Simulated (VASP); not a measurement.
# BaO in VASP: relaxation of the atoms with r2SCAN

Aim: the relaxation of the atoms of BaO with r2SCAN.

Program: VASP 6.6.1. These are calculated values, not measurements. Logs are shortened: lines on timing, memory, paths and dates and some standing lists are left out, and cuts for length are marked.

## (1) The structure

The cell holds a slab with vacuum, 8 atoms: a = 3.947 Å, b = 3.947 Å, c = 22.373 Å, α = 90.00°, β = 90.00°, γ = 90.00°.

The cell was built by a generator and needn't be a form met in nature.

## (2) Relaxation of the atoms, r2SCAN

The input, INCAR:

```
ALGO = Normal ; DIPOL = 0.5 0.5 0.500
EDIFF = 1E-6 ; EDIFFG = -0.01
ENCUT = 520 ; IBRION = 2
IDIPOL = 3 ; ISIF = 2
ISMEAR = 0 ; KPAR = 2
LASPH = True ; LCHARG = False
LDIPOL = True ; LMIXTAU = True
LREAL = False ; LWAVE = False
METAGGA = R2SCAN ; NELM = 120
NSW = 90 ; PREC = Accurate
SIGMA = 0.03
```

The input, KPOINTS:

```
k-points
0
Gamma
  7 7 1
```

The input, POSCAR:

```
BaO
1.0
    3.9470700200      0.0000000000      0.0000000000
    0.0000000000      3.9470700200      0.0000000000
    0.0000000000      0.0000000000     22.3730000000
Ba O
4 4
Direct
    0.0000000000      0.0000000000      0.3128771300
    0.5000000000      0.5000000000      0.4376257100
    1.0000000000      1.0000000000      0.5623742900
    0.5000000000      0.5000000000      0.6871228700
    0.5000000000      0.5000000000      0.3128771300
    0.0000000000      1.0000000000      0.4376257100
    0.5000000000      0.5000000000      0.5623742900
    0.0000000000      1.0000000000      0.6871228700
```

Potentials or basis: VASP PAW PBE potentials, release 64 (Ba_sv, O).

Started as:

```
cat potpaw_PBE.64/Ba_sv/POTCAR potpaw_PBE.64/O/POTCAR > POTCAR
mpirun -np 2 vasp_std > vasp.out
```

OUTCAR:

```text
EDIFF = 1E-6
   EDIFFG = -0.01
   ENCUT = 520
   IBRION = 2
   ISIF = 2
   ISMEAR = 0
   LASPH = True
   LREAL = False
   METAGGA = R2SCAN
   NELM = 120
   NSW = 90
   PREC = Accurate

 ion  position               nearest neighbor table
   1  0.000  0.000  0.313-   5 2.79   5 2.79   5 2.79   5 2.79   6 2.79   2 3.95   2 3.95   2 3.95
                             2 3.95
   2  0.500  0.500  0.438-   6 2.79   6 2.79   6 2.79   6 2.79   7 2.79   5 2.79   3 3.95   3 3.95
                             1 3.95   3 3.95   1 3.95   1 3.95   3 3.95   1 3.95
   3  0.000  0.000  0.562-   7 2.79   7 2.79   7 2.79   7 2.79   8 2.79   6 2.79   4 3.95   4 3.95
                             2 3.95   4 3.95   2 3.95   2 3.95   4 3.95   2 3.95
   4  0.500  0.500  0.687-   8 2.79   8 2.79   8 2.79   8 2.79   7 2.79   3 3.95   3 3.95   3 3.95
                             3 3.95
   5  0.500  0.500  0.313-   1 2.79   1 2.79   1 2.79   1 2.79   2 2.79
   6  0.000  0.000  0.438-   2 2.79   2 2.79   2 2.79   2 2.79   3 2.79   1 2.79
   7  0.500  0.500  0.562-   3 2.79   3 2.79   3 2.79   3 2.79   4 2.79   2 2.79
   8  0.000  0.000  0.687-   4 2.79   4 2.79   4 2.79   4 2.79   3 2.79

  LATTYP: Found a simple tetragonal cell.
 ALAT       =     3.9470700200
 C/A-ratio  =     5.6682551580

  Lattice vectors:

 A1 = (   3.9470700200,   0.0000000000,   0.0000000000)
 A2 = (   0.0000000000,   3.9470700200,   0.0000000000)
 A3 = (   0.0000000000,   0.0000000000,  22.3730000000)

Analysis of symmetry for initial positions (statically):
=====================================================================
 Subroutine PRICEL returns:
 Original cell was already a primitive cell.

 Routine SETGRP: Setting up the symmetry group for a
 simple tetragonal supercell.

 Subroutine GETGRP returns: Found 16 space group operations
 (whereof  8 operations were pure point group operations)
 out of a pool of 16 trial point group operations.

The static configuration has the point symmetry C_4v.
 The point group associated with its full space group is D_4h.

Analysis of symmetry for dynamics (positions and initial velocities):
=====================================================================
 Subroutine PRICEL returns:
 Original cell was already a primitive cell.

 Routine SETGRP: Setting up the symmetry group for a
 simple tetragonal supercell.

 Subroutine GETGRP returns: Found 16 space group operations
 (whereof  8 operations were pure point group operations)
 out of a pool of 16 trial point group operations.

The dynamic configuration has the point symmetry C_4v.
 The point group associated with its full space group is D_4h.

 Subroutine INISYM returns: Found 16 space group operations
 (whereof  8 operations are pure point group operations),
 and found     1 'primitive' translations

----------------------------------------------------------------------------------------

                                     Primitive cell

  volume of cell :     348.5571

  direct lattice vectors                    reciprocal lattice vectors
     3.947070020  0.000000000  0.000000000     0.253352485  0.000000000  0.000000000
     0.000000000  3.947070020  0.000000000     0.000000000  0.253352485  0.000000000
     0.000000000  0.000000000 22.373000000     0.000000000  0.000000000  0.044696733

  length of vectors
     3.947070020  3.947070020 22.373000000     0.253352485  0.253352485  0.044696733

  position of ions in fractional coordinates (direct lattice)
     0.000000000  0.000000000  0.312877130
     0.500000000  0.500000000  0.437625710
     0.000000000  0.000000000  0.562374290
     0.500000000  0.500000000  0.687122870
     0.500000000  0.500000000  0.312877130
     0.000000000  0.000000000  0.437625710
     0.500000000  0.500000000  0.562374290
     0.000000000  0.000000000  0.687122870

  ion indices of the primitive-cell ions
   primitive index   ion index
                 1           1
                 2           2
                 3           3
                 4           4
                 5           5
                 6           6
                 7           7
                 8           8

----------------------------------------------------------------------------------------

 KPOINTS: k-points

[... 53 lines left out ...]
   LREAL  =      F    real-space projection
   EDIFFG = -.1E-01   stopping-criterion for IOM
   NSW    =     90    number of steps for IOM
   IBRION =      2    ionic relax: 0-MD 1-quasi-New 2-CG
   NFREE  =      1    steps in history (QN), initial steepest desc. (CG)
   ISIF   =      2    stress and relaxation
   ISYM   =      2    0-nonsym 1-usesym 2-fastsym
   POTIM  = 0.5000    time-step for ionic-motion
   TEBEG  =    0.0;   TEEND  =   0.0 temperature during run
   PSTRESS=    0.0 pullay stress
   NELECT =      64.0000    total number of electrons
   NUPDOWN=      -1.0000    fix difference up-down
   EMIN   =  10.00;   EMAX   =-10.00  energy-range for DOS
   EFERMI =   0.00;   METHOD = LEGACY
   ISMEAR =     0;   SIGMA  =   0.03  broadening in eV -4-tet -1-fermi 0-gaus
   EFERMI_NEDOS =   21; number of points for ismear=-14 and -15
   IALGO  =     38    algorithm
   IMIX   =      4    mixing-type and parameters
     AMIX     =   0.40;   BMIX     =  1.00
     AMIX_MAG =   1.60;   BMIX_MAG =  1.00
  volume/ion in A,a.u.               =      43.57       294.02
  Fermi-wavevector in a.u.,A,eV,Ry     =   0.930487  1.758365 11.780000  0.865806
  Thomas-Fermi vector in A             =   2.056880
   LORBIT       =      0    0 simple, 1 ext, 2 COOP (PROOUT), +10 PAW based schemes
   METAGGA = R2SCAN    functional components
   LHFCALC =     F    Hartree Fock is set to
   AEXX    =    0.0000 exact exchange contribution
   IVDW    =     0    specifies the selected vdW correction
   LEPSILON=     F    determine dielectric tensor
   LRPA    =     F    only Hartree local field effects (RPA)
 conjugate gradient relaxation of ions
 non-spin polarized calculation
 Gauss-broadening in eV      SIGMA  =   0.03
  energy-cutoff  :      520.00
  volume of cell :      348.56
 maximum number of plane-waves:      9467
 NGX is ok and might be reduce to    30
   NGX = 15   NGY = 15   NGZ = 83

--------------------------------------- Ionic step        1  -------------------------------------------

 number of electron      63.9999983 magnetization

 Free energy of the ion-electron system (eV)
  ---------------------------------------------------
  ext. energy  EPLUGINS =         0.00000000
  ---------------------------------------------------
  free energy    TOTEN  =      -150.39105438 eV

  energy without entropy =     -150.39105438  energy(sigma->0) =     -150.39105438

------------------------ aborting loop because EDIFF is reached ----------------------------------------

  FORCE on cell =-STRESS in cart. coord.  units (eV):
  Direction    XX          YY          ZZ          XY          YZ          ZX
  --------------------------------------------------------------------------------------
  -------------------------------------------------------------------------------------
  Total       -3.1105040     -3.1105040     -1.8912465      0.0000000     -0.0000000      0.0000000
  in kB      -14.2977422    -14.2977422     -8.6933032      0.0000000     -0.0000000      0.0000000
  external PRESSURE =     -12.4295959 kB  Pullay stress =       0.0000000 kB
[... 107 lines left out ...]
  FREE ENERGIE OF THE ION-ELECTRON SYSTEM (eV)
  ---------------------------------------------------
  free  energy   TOTEN  =      -150.4770282067 eV

  energy  without entropy=     -150.4770282067  energy(sigma->0) =     -150.47702821

[... ionic steps 4 to 10 ...]

--------------------------------------- Ionic step       11  -------------------------------------------

 number of electron      63.9999992 magnetization

------------------------ aborting loop because EDIFF is reached ----------------------------------------

 vacuum level on the upper side and lower side of the slab       (xc-potential included)        -0.002        -0.002

  FORCE on cell =-STRESS in cart. coord.  units (eV):
  Direction    XX          YY          ZZ          XY          YZ          ZX
  --------------------------------------------------------------------------------------
  -------------------------------------------------------------------------------------
  Total       -2.6467286     -2.6467286     -0.2169626      0.0000000     -0.0000000      0.0000000
  in kB      -12.1659521    -12.1659521     -0.9972903      0.0000000     -0.0000000      0.0000000
  external PRESSURE =      -8.4430648 kB  Pullay stress =       0.0000000 kB
[... 65 lines left out ...]
  FREE ENERGIE OF THE ION-ELECTRON SYSTEM (eV)
  ---------------------------------------------------
  free  energy   TOTEN  =      -150.5374046569 eV

  energy  without entropy=     -150.5374046569  energy(sigma->0) =     -150.53740466

 dipolmoment           0.000000      0.000000     -0.000000 electrons x Angstroem

--------------------------------------- Ionic step       13  -------------------------------------------

 number of electron      63.9999991 magnetization

 dipolmoment           0.000000      0.000000      0.000000 electrons x Angstroem

 Free energy of the ion-electron system (eV)
  ---------------------------------------------------
  ext. energy  EPLUGINS =         0.00000000
  ---------------------------------------------------
  free energy    TOTEN  =      -150.53747910 eV

  energy without entropy =     -150.53747910  energy(sigma->0) =     -150.53747910

 E-fermi :  -0.7151     XC(G=0):  -5.4875

 val. band max:       -0.8787489551   @ k =   0.4286   0.4286   0.0000
 cond. band min:       1.5895519241   @ k =   0.0000   0.0000   0.0000
 fundamental gap:      2.4683008791
 Fermi energy:        -0.7151065959

 k-point     1 :       0.0000    0.0000    0.0000
  band No.  band energies     occupation
      1     -27.6714      2.00000
      2     -27.6630      2.00000
      3     -27.3611      2.00000
      4     -27.2257      2.00000
      5     -17.0836      2.00000
      6     -17.0123      2.00000
[... 399 lines left out ...]
     37       4.2822      0.00000
     38       4.4488      0.00000

------------------------ aborting loop because EDIFF is reached ----------------------------------------

 vacuum level on the upper side and lower side of the slab       (xc-potential included)         0.038         0.038

  FORCE on cell =-STRESS in cart. coord.  units (eV):
  Direction    XX          YY          ZZ          XY          YZ          ZX
  --------------------------------------------------------------------------------------
  -------------------------------------------------------------------------------------
  Total       -2.6213365     -2.6213365     -0.1384557      0.0000000      0.0000000      0.0000000
  in kB      -12.0492348    -12.0492348     -0.6364254      0.0000000      0.0000000      0.0000000
  external PRESSURE =      -8.2449650 kB  Pullay stress =       0.0000000 kB
[... 23 lines left out ...]
  FREE ENERGIE OF THE ION-ELECTRON SYSTEM (eV)
  ---------------------------------------------------
  free  energy   TOTEN  =      -150.5374790954 eV

  energy  without entropy=     -150.5374790954  energy(sigma->0) =     -150.53747910

 reached required accuracy - stopping structural energy minimisation

 vacuum level on the upper side and lower side of the slab         2.227         2.227
```

It took 42 min on 2 MPI ranks of AMD EPYC 9R45 (Zen 5), shared host; peak memory 0.52 GiB.

Results:

* Free energy: -150.5375 eV
* Energy gained by relaxing: 18.3 meV/atom
* Ionic steps: 13
* Largest force after relaxing: 0.006 eV/Å
* Band gap on the k mesh: 2.47 eV, indirect (least direct gap 2.55 eV)

Forces on the atoms (eV/Å):
```
Ba   0.000  0.000  0.004
Ba   0.000  0.000 -0.001
Ba   0.000  0.000  0.001
Ba   0.000  0.000 -0.004
O    0.000  0.000  0.005
O    0.000  0.000 -0.006
O    0.000  0.000  0.006
O    0.000  0.000 -0.005
```

Step by step:
| step | energy change (eV) | largest force (eV/Å) | pressure (GPa) |
| --- | --- | --- | --- |
| 1 | 0.0000 | 0.5999 | -1.24 |
| 2 | -0.0426 | 0.4372 | -1.26 |
| 3 | -0.0860 | 0.4034 | -1.28 |
| 4 | -0.1200 | 0.3155 | -1.21 |
| 5 | -0.1379 | 0.2249 | -1.08 |
| 6 | -0.1453 | 0.0384 | -0.92 |
| 7 | -0.1454 | 0.0426 | -0.90 |
| 8 | -0.1456 | 0.0277 | -0.88 |
| 9 | -0.1456 | 0.0328 | -0.88 |
| 10 | -0.1459 | 0.0265 | -0.87 |
| 11 | -0.1463 | 0.0111 | -0.84 |
| 12 | -0.1464 | 0.0141 | -0.83 |
| 13 | -0.1464 | 0.0061 | -0.82 |

Final structure:
```
Ba O
1.0
     3.94707    0.00000    0.00000
     0.00000    3.94707    0.00000
     0.00000    0.00000   22.37300
Ba O
4 4
Direct
  0.00000 0.00000 0.31383
  0.50000 0.50000 0.43709
  0.00000 0.00000 0.56291
  0.50000 0.50000 0.68617
  0.50000 0.50000 0.32068
  0.00000 0.00000 0.43182
  0.50000 0.50000 0.56818
  0.00000 0.00000 0.67932
```

Caveat: the PAW data sets were made with another functional, which shifts forces and pressure a little; spin-orbit coupling is left out, which moves the levels of the heavy elements. r2SCAN opens gaps a little over a GGA but as a rule still falls short of measured ones.
